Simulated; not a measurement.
# Surface bands of Si(111)-(1x1)-Sb, top site, H below

Aim: the slab bands of Si(111)-(1x1)-Sb, top site, H below, with their weight on the outer layers.

Calculated with an electronic-structure code; plane-wave DFT, PBEsol, built-in PAW, in the first sound run; inputs show where later runs differ.

**1. Set-up**

The cell holds 12 atoms: 1 H, 10 Si and 1 Sb. Cell: a = 3.840 Å, b = 3.840 Å, c = 35.324 Å, α = 90.0°, β = 90.0°, γ = 120.0°. Vacuum lies along c.

**2. Relaxing the slab**

The structure is relaxed first, because levels and dipoles at a surface follow the positions of the outer atoms.

File input.yaml:

```yaml
crystal:
  lattice:
    - [3.83958982, 0.0, 0.0]
    - [-1.91979491, 3.32518233, 0.0]
    - [0.0, 0.0, 35.3238008372]
  atoms:
    - { symbol: H, position: [0.0, 0.0, 0.2547857192] }
    - { symbol: Si, position: [0.0, 0.0, 0.2972500057] }
    - { symbol: Si, position: [0.66666667, 0.33333333, 0.3194376801] }
    - { symbol: Si, position: [0.66666667, 0.33333333, 0.3860007032] }
    - { symbol: Si, position: [0.33333333, 0.66666667, 0.4081883775] }
    - { symbol: Si, position: [0.33333333, 0.66666667, 0.4747514006] }
    - { symbol: Si, position: [0.0, 0.0, 0.496939075] }
    - { symbol: Si, position: [0.0, 0.0, 0.5635020981] }
    - { symbol: Si, position: [0.66666667, 0.33333333, 0.5856897725] }
    - { symbol: Si, position: [0.66666667, 0.33333333, 0.6522527956] }
    - { symbol: Si, position: [0.33333333, 0.66666667, 0.67444047] }
    - { symbol: Sb, position: [0.33333333, 0.66666667, 0.7452142808] }
kpoints:
  mp_grid: { grid: [12, 12, 1] }
hamiltonian:
  xc: pbesol
scf:
  occupations: { method: fermi_dirac, width: 0.1 }
  convergence: { dr2_threshold: 1.0e-08 }
efield:
  axis: 3
  dipole_correction: true
  ramp_position: 0.97
  ramp_width: 0.06
relax:
  f_tol: 0.01
  max_steps: 60
  constraints: [{ sites: [1, 2, 3, 4] }]
output:
  write_potential: true
  write_density: true
  volumetric_format: npy
```

On the command line:

```
$ dft run input.yaml --threads 4 --pin off --max-ram 6144MiB --backend cpu --events-out ev --progress --plain --runs-dir out
```

Numbers of over 12 decimals in the logs are rounded to 6 here.

The log of the run:

```text
Engine: dft, aarch64-unknown-linux-gnu
Pseudopotentials: kind: paw
Pseudopotential: H, paw, valence charge 1, recommended cutoff 420 eV (normal), H.paw
Pseudopotential: Si, paw, valence charge 4, recommended cutoff 420 eV (normal), Si.paw
Pseudopotential: Sb, paw, valence charge 15, recommended cutoff 420 eV (normal), Sb.paw
Functional definition: PBEsol
  exchange = pbesol_x
  correlation = pbesol_c
Crystal: 12 atoms, lattice volume = 450.991 Å³
Basis set: ecut = 420 eV, 8783 PW (Γ), exchange–correlation on 54×54×480 points (8 copies of the dense FFT grid, shifted against one another)
Bands: 40, of which v1, the nominal top of the filled ones, is band 28 counted from 1 (27 counted from 0)
Symmetry: 6 space group operations
Space group: P3m1 (ITA 156), of the structure as read, at distance tolerance 7.7e-5 Å
k-points: 19 of 144 (time reversal used)
Non-local potential: H, projectors of the file, l = 0: 2, l = 1: 1
Non-local potential: Si, projectors of the file, l = 0: 2, l = 1: 2, l = 2: 2
Non-local potential: Sb, projectors of the file, l = 0: 2, l = 1: 2, l = 2: 2, l = 3: 2
PAW form: soft (Blöchl's): semilocal exchange-correlation on the pseudo side does not see the compensation charge
PAW frozen core: Si, regenerated for the run's functional, and the local potential with it (the file was generated under x = pbe(κ = 0.804, μ = 0.219515), c = pbe(β = 0.066725))
PAW frozen core: Sb, regenerated for the run's functional, and the local potential with it (the file was generated under x = pbe(κ = 0.804, μ = 0.219515), c = pbe(β = 0.066725))
PAW one-centre angular grid: H, 110 points (default); XC on 64 Gauss nodes
PAW one-centre angular grid: Si, 110 points (default); XC on 64 Gauss nodes
PAW one-centre angular grid: Sb, 590 points (default); XC on 64 Gauss nodes
Initial density: superposition of atomic densities (neutral atoms: chi_scale 0, normalization atom), corrected by the library's trained network
Initial wavefunctions: pseudopotential atomic-orbital guess
Functional: x = pbesol(κ = 0.804, μ = 0.123457), c = pbesol(β = 0.046)
SCF iter   1: F=—  HF=-12637.773625 eV  |F-HF|=—  |Δ(HF+E_count)|=         —  Δρ=2.43e-3  dr2=1.18e-1  ethr=1.77e-3  p=-0.065 e·Å  D=-2.61e-2 V/Å  ΔV_dip=0.92 eV  dr2_dipole=8.69e-2  V_vac-E_F(+/−)=4.80/3.88 eV  ⟨swp⟩=10.4  Hψ=4576  notcnv=0  defer=7
efield: sawtooth ramp at fractional position 0.9700 (set: `efield.ramp_position`, or a place that a band, a saddle search or an elastic batch's reference lends), width 0.0600; the density the first Hamiltonian is built on has a dipole p = -0.065 e·Å; the dipole correction subtracts the counter field D = -2.61e-2 V/Å, which shifts the + side's vacuum level by +0.92 eV against the − side's; the planar-averaged density in the ramp window peaks in size at 2.2e-6 e/Å³
preconditioner: auto → LDOS  [metal: Δε(μ)=0.112 eV  Ē_g=7.761 eV  σ=0.100 eV  W_gap=0.27  n_scr=50 (ndim 8)  ℏωp=11.9 eV  f_vac=0.432  D(μ)=0.99/eV (n_scr^D=6)  β→1.0]
SCF iter   2: F=—  HF=-12638.103392 eV  |F-HF|=—  |Δ(HF+E_count)|=   3.30e-1  Δρ=6.02e-3  dr2=6.86e0  ethr=2.11e-4  p=0.152 e·Å  D=6.11e-2 V/Å  ΔV_dip=-2.16 eV  dr2_dipole=5.79e0  V_vac-E_F(+/−)=4.21/6.37 eV  ⟨swp⟩=5.6  Hψ=1910  notcnv=0  defer=18  recentre
SCF iter   3: F=—  HF=-12637.763152 eV  |F-HF|=—  |Δ(HF+E_count)|=   3.40e-1  Δρ=1.77e-3  dr2=7.27e-2  ethr=2.11e-4  p=-0.050 e·Å  D=-1.99e-2 V/Å  ΔV_dip=0.70 eV  dr2_dipole=6.14e-2  V_vac-E_F(+/−)=4.73/4.03 eV  ⟨swp⟩=4.3  Hψ=2303  notcnv=0  defer=23
SCF iter   4: F=—  HF=-12637.759631 eV  |F-HF|=—  |Δ(HF+E_count)|=   3.52e-3  Δρ=9.52e-4  dr2=4.04e-2  ethr=1.30e-4  p=-0.029 e·Å  D=-1.15e-2 V/Å  ΔV_dip=0.40 eV  dr2_dipole=1.32e-2  V_vac-E_F(+/−)=4.62/4.21 eV  ⟨swp⟩=1.4  Hψ=822  notcnv=0  defer=22
SCF iter   5: F=—  HF=-12637.753304 eV  |F-HF|=—  |Δ(HF+E_count)|=   6.33e-3  Δρ=2.90e-4  dr2=4.47e-3  ethr=7.22e-5  p=-0.008 e·Å  D=-3.34e-3 V/Å  ΔV_dip=0.12 eV  dr2_dipole=1.45e-3  V_vac-E_F(+/−)=4.58/4.46 eV  ⟨swp⟩=2.1  Hψ=909  notcnv=0  defer=21
SCF iter   6: F=—  HF=-12637.752943 eV  |F-HF|=—  |Δ(HF+E_count)|=   3.61e-4  Δρ=1.47e-4  dr2=1.35e-3  ethr=7.98e-6  p=-0.008 e·Å  D=-3.38e-3 V/Å  ΔV_dip=0.12 eV  dr2_dipole=1.06e-3  V_vac-E_F(+/−)=4.59/4.47 eV  ⟨swp⟩=1.5  Hψ=857  notcnv=0  defer=21
SCF iter   7: F=—  HF=-12637.752850 eV  |F-HF|=—  |Δ(HF+E_count)|=   9.30e-5  Δρ=6.25e-5  dr2=3.83e-4  ethr=2.41e-6  p=-0.007 e·Å  D=-2.82e-3 V/Å  ΔV_dip=0.10 eV  dr2_dipole=3.29e-4  V_vac-E_F(+/−)=4.59/4.50 eV  ⟨swp⟩=1.3  Hψ=765  notcnv=0  defer=21
SCF iter   8: F=—  HF=-12637.752827 eV  |F-HF|=—  |Δ(HF+E_count)|=   2.31e-5  Δρ=3.86e-5  dr2=1.48e-4  ethr=6.84e-7  p=-0.006 e·Å  D=-2.41e-3 V/Å  ΔV_dip=0.09 eV  dr2_dipole=1.08e-4  V_vac-E_F(+/−)=4.60/4.51 eV  ⟨swp⟩=1.5  Hψ=827  notcnv=0  defer=21
SCF iter   9: F=—  HF=-12637.752813 eV  |F-HF|=—  |Δ(HF+E_count)|=   1.38e-5  Δρ=2.06e-5  dr2=4.35e-5  ethr=2.64e-7  p=-0.006 e·Å  D=-2.30e-3 V/Å  ΔV_dip=0.08 eV  dr2_dipole=3.74e-5  V_vac-E_F(+/−)=4.60/4.51 eV  ⟨swp⟩=1.4  Hψ=767  notcnv=0  defer=21
SCF iter  10: F=—  HF=-12637.752810 eV  |F-HF|=—  |Δ(HF+E_count)|=   3.58e-6  Δρ=9.57e-6  dr2=7.45e-7  ethr=7.78e-8  p=-0.005 e·Å  D=-2.08e-3 V/Å  ΔV_dip=0.07 eV  dr2_dipole=2.31e-7  V_vac-E_F(+/−)=4.60/4.52 eV  ⟨swp⟩=1.8  Hψ=816  notcnv=0  defer=21
SCF iter  11: F=—  HF=-12637.752845 eV  |F-HF|=—  |Δ(HF+E_count)|=   3.48e-5  Δρ=2.89e-6  dr2=6.10e-8  ethr=1.33e-9  p=-0.005 e·Å  D=-2.07e-3 V/Å  ΔV_dip=0.07 eV  dr2_dipole=1.64e-8  V_vac-E_F(+/−)=4.60/4.52 eV  ⟨swp⟩=2.2  Hψ=1178  notcnv=0  defer=22
SCF iter  12: F=-12637.752845 eV  HF=-12637.752845 eV  |F-HF|=4.60e-9  |Δ(HF+E_count)|=   9.72e-8  Δρ=5.20e-7  dr2=1.45e-9  ethr=1.79e-11  p=-0.005 e·Å  D=-2.06e-3 V/Å  ΔV_dip=0.07 eV  dr2_dipole=8.22e-11  V_vac-E_F(+/−)=4.60/4.52 eV  ⟨swp⟩=7.9  Hψ=5199  notcnv=0
SCF 1 converged in 12 iterations: F = -12637.752845 eV  dr2 = 1.45e-9
  greatest PAW one-centre occupation: 0.996 electrons in one spin orbital (limit 2), on the Sb atom at site 11 (counted from 0), in its partial waves of l = 2
relax step   1: F+E_penalty+E_count = -12637.75284469 eV  Δ(F+E_penalty+E_count) = +0.000e0 eV  max|allowed force component| = 5.156e-1 eV/Å  Δτ_max = 0.0000 Å  (12 SCF iters, accepted)
Initial density: handed on by an earlier stage of this run
Initial wavefunctions: those handed on with the density
iter 1 solved again at ethr=1.92e-5 eV; its pass at ethr=3.10e-3 eV (dr2=1.08e-2 eV) is discarded
[...]
SCF iter   7: F=—  HF=-12637.769462 eV  |F-HF|=—  |Δ(HF+E_count)|=   3.79e-8  Δρ=2.48e-6  dr2=5.98e-8  ethr=8.22e-10  p=-0.002 e·Å  D=-9.45e-4 V/Å  ΔV_dip=0.03 eV  dr2_dipole=1.44e-11  V_vac-E_F(+/−)=4.56/4.52 eV  ⟨swp⟩=1.9  Hψ=857  notcnv=0  defer=24
SCF iter   8: F=—  HF=-12637.769462 eV  |F-HF|=—  |Δ(HF+E_count)|=   3.96e-8  Δρ=1.28e-6  dr2=1.31e-8  ethr=1.07e-10  p=-0.002 e·Å  D=-9.43e-4 V/Å  ΔV_dip=0.03 eV  dr2_dipole=1.07e-10  V_vac-E_F(+/−)=4.56/4.52 eV  ⟨swp⟩=2.0  Hψ=1022  notcnv=0  defer=24
SCF iter   9: F=-12637.769462 eV  HF=-12637.769462 eV  |F-HF|=6.64e-9  |Δ(HF+E_count)|=   2.29e-8  Δρ=5.45e-7  dr2=1.61e-9  ethr=1.79e-11  p=-0.002 e·Å  D=-9.45e-4 V/Å  ΔV_dip=0.03 eV  dr2_dipole=5.62e-11  V_vac-E_F(+/−)=4.56/4.52 eV  ⟨swp⟩=8.9  Hψ=4374  notcnv=0
SCF 3 converged in 9 iterations: F = -12637.769462 eV  dr2 = 1.61e-9
relax step   3: F+E_penalty+E_count = -12637.76946180 eV  Δ(F+E_penalty+E_count) = -1.987e-3 eV  max|allowed force component| = 1.924e-2 eV/Å  Δτ_max = 0.0236 Å  (9 SCF iters, accepted)
SCF iter   1: F=—  HF=-12637.769462 eV  |F-HF|=—  |Δ(HF+E_count)|=         —  Δρ=6.12e-5  dr2=1.84e-5  ethr=1.63e-7  p=-0.002 e·Å  D=-9.45e-4 V/Å  ΔV_dip=0.03 eV  dr2_dipole=9.09e-7  V_vac-E_F(+/−)=4.56/4.52 eV  ⟨swp⟩=2.0  Hψ=1512  notcnv=0  defer=24
efield: sawtooth ramp at fractional position 0.9700 (set: `efield.ramp_position`, or a place that a band, a saddle search or an elastic batch's reference lends), width 0.0600; the density the first Hamiltonian is built on has a dipole p = -0.002 e·Å; the dipole correction subtracts the counter field D = -9.45e-4 V/Å, which shifts the + side's vacuum level by +0.03 eV against the − side's; the planar-averaged density in the ramp window peaks in size at 1.0e-6 e/Å³
preconditioner: auto → LDOS  [metal: Δε(μ)=0.114 eV  Ē_g=7.742 eV  σ=0.100 eV  W_gap=0.27  n_scr=50 (ndim 8)  ℏωp=11.9 eV  f_vac=0.427  D(μ)=1.09/eV (n_scr^D=6)  β→1.0]
SCF iter   2: F=—  HF=-12637.769462 eV  |F-HF|=—  |Δ(HF+E_count)|=   9.00e-7  Δρ=2.24e-5  dr2=1.20e-5  ethr=3.29e-8  p=-0.002 e·Å  D=-9.19e-4 V/Å  ΔV_dip=0.03 eV  dr2_dipole=1.09e-6  V_vac-E_F(+/−)=4.56/4.53 eV  ⟨swp⟩=2.0  Hψ=1259  notcnv=0  defer=24
SCF iter   3: F=—  HF=-12637.769460 eV  |F-HF|=—  |Δ(HF+E_count)|=   2.00e-6  Δρ=1.14e-5  dr2=4.63e-6  ethr=2.14e-8  p=-0.002 e·Å  D=-9.50e-4 V/Å  ΔV_dip=0.03 eV  dr2_dipole=3.37e-8  V_vac-E_F(+/−)=4.56/4.52 eV  ⟨swp⟩=2.0  Hψ=1025  notcnv=0  defer=24
SCF iter   4: F=—  HF=-12637.769492 eV  |F-HF|=—  |Δ(HF+E_count)|=   3.26e-5  Δρ=3.54e-6  dr2=4.53e-7  ethr=8.27e-9  p=-0.002 e·Å  D=-9.13e-4 V/Å  ΔV_dip=0.03 eV  dr2_dipole=1.27e-7  V_vac-E_F(+/−)=4.56/4.53 eV  ⟨swp⟩=2.0  Hψ=947  notcnv=0  defer=24
SCF iter   5: F=—  HF=-12637.769492 eV  |F-HF|=—  |Δ(HF+E_count)|=   5.78e-8  Δρ=1.55e-6  dr2=7.53e-8  ethr=8.10e-10  p=-0.002 e·Å  D=-9.35e-4 V/Å  ΔV_dip=0.03 eV  dr2_dipole=3.65e-10  V_vac-E_F(+/−)=4.56/4.52 eV  ⟨swp⟩=2.0  Hψ=978  notcnv=0  defer=24
SCF iter   6: F=-12637.769492 eV  HF=-12637.769492 eV  |F-HF|=3.02e-10  |Δ(HF+E_count)|=   9.38e-9  Δρ=6.42e-7  dr2=4.02e-9  ethr=1.79e-11  p=-0.002 e·Å  D=-9.28e-4 V/Å  ΔV_dip=0.03 eV  dr2_dipole=1.48e-9  V_vac-E_F(+/−)=4.56/4.52 eV  ⟨swp⟩=7.9  Hψ=4959  notcnv=0
SCF 4 converged in 6 iterations: F = -12637.769492 eV  dr2 = 4.02e-9
relax step   4: F+E_penalty+E_count = -12637.76949207 eV  Δ(F+E_penalty+E_count) = -3.027e-5 eV  max|allowed force component| = 6.843e-4 eV/Å  Δτ_max = 0.0021 Å  (6 SCF iters, accepted)
NSCF: frozen V_eff on 19 k-points
the band table was solved once a step of the walk had ended and its energy, with any forces and stress, was formed, with the checks that follow a solve (4096 applications of the Hamiltonian). They found nothing against the state; the energy, forces and stress were not computed again (output.eigenvalues in the input reference)
WARN: The output density's exchange-correlation potential varies sharply where the density is thin. Do not read a vacuum level from v_tot or v_xc, or from such a field of the output density. On a cell that repeats whose density bears no net charge and no dipole along the vacuum's axis use v_es (v_loc + v_h of the components); under efield.dipole_correction with no amplitude use v_es + v_field, which holds any externa [...]
SCF converged after 6 iterations
Free energy (F): -12637.769492 eV
Harris-Foulkes:  -12637.769492 eV  (|F-HF|=3.02e-10)
Internal energy: -12637.734622 eV  (E = F + TS)
E sigma→0 (E₀):  -12637.752057 eV
Entropy (-TS):   -0.034870 eV (-2.906 meV/atom)
Fermi energy:    1.210855 eV
Dipole field:    D = -0.000962 V/Å  (p = -0.002398 e·Å, saw-weighted, corrected)
Work function:   Φ+ = 4.5583 eV   Φ− = 4.5243 eV
Levels:          The Fermi level and band energies are counted from a zero that moves with the ramp; work functions are not
--- Per-component energies (eV) ---
  E_band       = -451.932756
  E_kinetic    = 619.281145
  E_local      = -27831.140200  (includes V_loc(G=0)·N_el)
  E_nonlocal   = 625.228964
  E_hartree    = 13612.548770
  E_xc         = -690.245047
  E_vxc        = -572.536268  (∫ρ·V_xc dr)
  E_paw        = -9488.753067  (= ΣΔE_a)
  E_vpaw       = -517.953498  (= ΣTr[D̂ρ^β])
  E_aug_tail   = -0.001127  (compensation charges beyond the density's cutoff)
  E_efield     = 0.000001  (sawtooth field / dipole correction)
  E_vefield    = 0.098852  (∫n·V_field dr)
  E_ewald      = 10514.698476
  E_core_change = 0.647464  (= ΣΔE_core)
  E_smearing   = -0.034870  (= −TS)
  E_closure    = 0.000000  (closes the sum)
  Σ components = -12637.769492   (vs F -12637.769492, Δ=0.00e0)
--- Forces (eV/Å), atoms counted from 1 ---
  atom   1  H      0.00000000    -0.00000000     0.00023605
  atom   2  Si     0.00000000    -0.00000000     0.17024922
  atom   3  Si     0.00000000     0.00000000    -0.13616850
  atom   4  Si     0.00000000     0.00000000    -0.05367589
  atom   5  Si     0.00000000     0.00000000     0.01876871
  atom   6  Si     0.00000000     0.00000000     0.00029115
  atom   7  Si     0.00000000     0.00000000    -0.00017555
  atom   8  Si     0.00000000     0.00000000     0.00057190
  atom   9  Si     0.00000000    -0.00000000    -0.00052642
  atom  10  Si     0.00000000     0.00000000     0.00068429
  atom  11  Si     0.00000000    -0.00000000    -0.00017014
  atom  12  Sb     0.00000000     0.00000000    -0.00006987
  max |Σ_I F_I| component: 1.50e-5 eV/Å
--- Band table (eV; the first three rows and the last of 19) ---
  k-point 0: bands = [... 24 lower, 0.8013, 1.0637, 1.0637, 2.7026, 2.8987, 3.1629, 3.4529, 3.4529, ... 8 higher]
  k-point 1: bands = [... 24 lower, 0.5140, 0.6816, 0.9651, 2.9709, 3.2130, 3.3888, 3.4337, 3.4637, ... 8 higher]
  k-point 2: bands = [... 24 lower, 0.3331, 0.3702, 0.6913, 1.9385, 2.9378, 3.1449, 3.2474, 3.3473, ... 8 higher]
  k-point 18: bands = [... 24 lower, -1.2931, -1.2456, -0.6066, -0.3230, -0.1477, 3.0228, 3.0605, 3.1696, ... 8 higher]
--- Relaxed structure (4 steps of the walk, 4 accepted, 0 SCFs on fresh bases) ---
  F+E_penalty+E_count = -12637.76949207 eV   max|allowed force component| = 6.843e-4 eV/Å
  atoms:
    - { symbol: H, position: [0.0, 0.0, 0.254581] }
    - { symbol: Si, position: [0.0, 0.0, 0.2972500057] }
    - { symbol: Si, position: [0.666667, 0.333333, 0.3194376801] }
    - { symbol: Si, position: [0.666667, 0.333333, 0.386001] }
    - { symbol: Si, position: [0.333333, 0.666667, 0.4081883775] }
    - { symbol: Si, position: [0.333333, 0.666667, 0.474761] }
    - { symbol: Si, position: [0, 0, 0.497010] }
    - { symbol: Si, position: [0, 0, 0.563594] }
    - { symbol: Si, position: [0.666667, 0.333333, 0.585824] }
    - { symbol: Si, position: [0.666667, 0.333333, 0.652530] }
    - { symbol: Si, position: [0.333333, 0.666667, 0.675211] }
    - { symbol: Sb, position: [0.333333, 0.666667, 0.747607] }
```

Elapsed: 32 s, on 4 threads of Arm Neoverse V2, shared host; peak memory 0.95 GiB; 2.1 min of CPU time.

Relaxation path:

```
step  energy less that of the first step (eV)  largest force component (eV/Å)
   1                                   0.0000                          0.5156
   2                                  -0.0146                          0.1431
   3                                  -0.0166                          0.0192
   4                                  -0.0166                          0.0007
```

The run keeps the 6 symmetry operations that it works with, so distortions that break them were not tested.

The atoms that moved most (Å):

| atom | dx | dy | dz | length |
| --- | --- | --- | --- | --- |
| Sb12 | 0.000 | 0.000 | 0.085 | 0.085 |
| Si11 | 0.000 | 0.000 | 0.027 | 0.027 |
| Si10 | 0.000 | 0.000 | 0.010 | 0.010 |
| H1 | 0.000 | 0.000 | -0.007 | 0.007 |

This step gave:

| Quantity | Value |
| --- | --- |
| energy at zero smearing | -12637.7521 eV |
| work function, upper face | 4.558 eV |
| work function, lower face | 4.524 eV |
| dipole along the normal | -0.002398 e·Å |
| step between the vacuum levels | 0.03397 eV |

The relaxation took 4 steps and lowered the energy by 0.017 eV; the largest force on the free atoms ends at 6.8e-4 eV/Å.

The work function of the upper face is 4.56 eV.

[end of part 1 of 3]

[Logs are printed without paths, hosts, clocks, repeated set-up lines and the standing remarks that a program may print on its own settings, such as how far it seeks lower states.]

[Hosts, paths, dates, database ids (printed as entryN), source tags and the programs' standing remarks are cut or masked in the printed files.]

[Maps of the electrostatic potential energy from the program leave out the sawtooth potential of an applied field or a dipole correction, so their vacuum need not be flat; planar profiles and work functions include it.]
